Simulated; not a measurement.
³³S nuclear quadrupole resonance in Na4MgC6S6N6

Cell: an entry of the Crystallography Open Database (COD) whose atoms were relaxed with PBE, the cell held.

Space group P-31c (No. 163); a = 8.6380, c = 13.9930 Å, γ = 120.00°.

| site | Wyckoff | site symmetry | x | y | z |
| --- | --- | --- | --- | --- | --- |
| Na1 | 2b | -3.. | 0.0000 | 0.0000 | 0.0000 |
| Na3 | 2c | 3.2 | 0.3333 | 0.6667 | 0.2500 |
| Na5 | 4f | 3.. | 0.6667 | 0.3333 | 0.0246 |
| Mg | 2d | 3.2 | 0.6667 | 0.3333 | 0.2500 |
| C | 12i | 1 | 0.3400 | 0.3433 | 0.1354 |
| S | 12i | 1 | 0.1607 | 0.3528 | 0.1078 |
| N | 12i | 1 | 0.4694 | 0.3378 | 0.1568 |

One atom of each set is listed.

Computed with an electronic-structure code: DFT, r2SCAN, plane waves and PAW, scalar-relativistic, 500 eV cutoff, Γ-centred 4×4×2 k-points, Fermi–Dirac smearing 0.02 eV.

³³S: I = 3/2, Q = -69.40 mb (year-2017 value). Static lattice, zero field.

**Question.** At which frequencies do the ³³S NQR lines lie?

**Answer.** For I = 3/2 there is one line, ν = (|C_Q|/2)(1 + η²/3)^½.

| site | atoms | V_zz (10²¹ V/m²) | C_Q (MHz) | η | line frequencies (MHz) |
| --- | --- | --- | --- | --- | --- |
| S | 12 | 21.8 | -36.5 | 0.10 | 18.3 |

At S V_zz points along its bond to C (within 1°).

The largest force is 0.8 eV/Å, so the atoms aren't at the calculated equilibrium and relaxing them would move these values.

Time and hardware: the run behind this (46 atoms in its input) took 5.2 min on one thread of Arm Neoverse V1. Command: `dft run input.yaml --threads 1 --pin off --max-ram 3072MiB --backend cpu --events-out ev --progress --plain --runs-dir out`. The host was shared, and the program was a development build.
